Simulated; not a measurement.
Computed with an electronic-structure code, DFT PBE, scalar-relativistic, plane waves, PAW. Settings: cutoff 420 eV, Γ-centred meshes spaced at most about 0.3 Å⁻¹, and about 0.25 Å⁻¹ or finer for metals (2π included), Gaussian smearing. No spin polarisation.

Temperature and zero-point effects are left out.

Two relaxed structures of Mg5ZrN2:

A.

```xyz
8
Lattice="3.1933 0.0000 0.0000 -1.5967 2.7655 0.0000 0.0000 0.0000 15.5378" Properties=species:S:1:pos:R:3 pbc="T T T"
Mg    1.5967    0.9218    2.5067
Mg    1.5967    0.9218   13.0311
Mg    0.0000    0.0000   10.3317
Mg    1.5967    0.9218    7.7689
Mg    0.0000    0.0000    5.2061
Zr    0.0000    0.0000    0.0000
N     0.0000    1.8437    1.3791
N     0.0000    1.8437   14.1587
```

B.

```xyz
8
Lattice="3.2127 0.0000 0.0000 -1.6063 2.7823 0.0000 0.0000 0.0000 15.3694" Properties=species:S:1:pos:R:3 pbc="T T T"
Mg    0.0000    1.8548    2.5114
Mg    1.6063    0.9274   12.8581
Mg    0.0000    1.8548   10.2322
Mg    0.0000    0.0000    7.6847
Mg    1.6063    0.9274    5.1372
Zr    0.0000    0.0000    0.0000
N     0.0000    1.8548   14.0616
N     1.6063    0.9274    1.3079
```

Task: Which is lower in energy, and by how much?

Result: B is lower, by 47 meV/atom. A has space group P-6m2 (No. 187), 17.2 Å³/atom and no gap on its mesh; B has space group P-3m1 (No. 164), 17.2 Å³/atom and no gap. Counting Mg or Zr atoms around N (for each partner element, those within 1.25 times its shortest distance or 1.15 times the sum of covalent radii, where it is the nearest in units of that sum or under 1.3; a plus sign parts groups by distance over the sum of covalent radii), A has N 6 and B has N 3+3. Both come from invented guesses. The lowest form computed isn't among them: it has space group P4/nmm (No. 129), 17.1 Å³/atom and lies 8 meV/atom below the best shown.

Cells relaxed within their symmetry can be saddle points. Some types were kept out of the candidates beforehand, so the set may lack a known form.
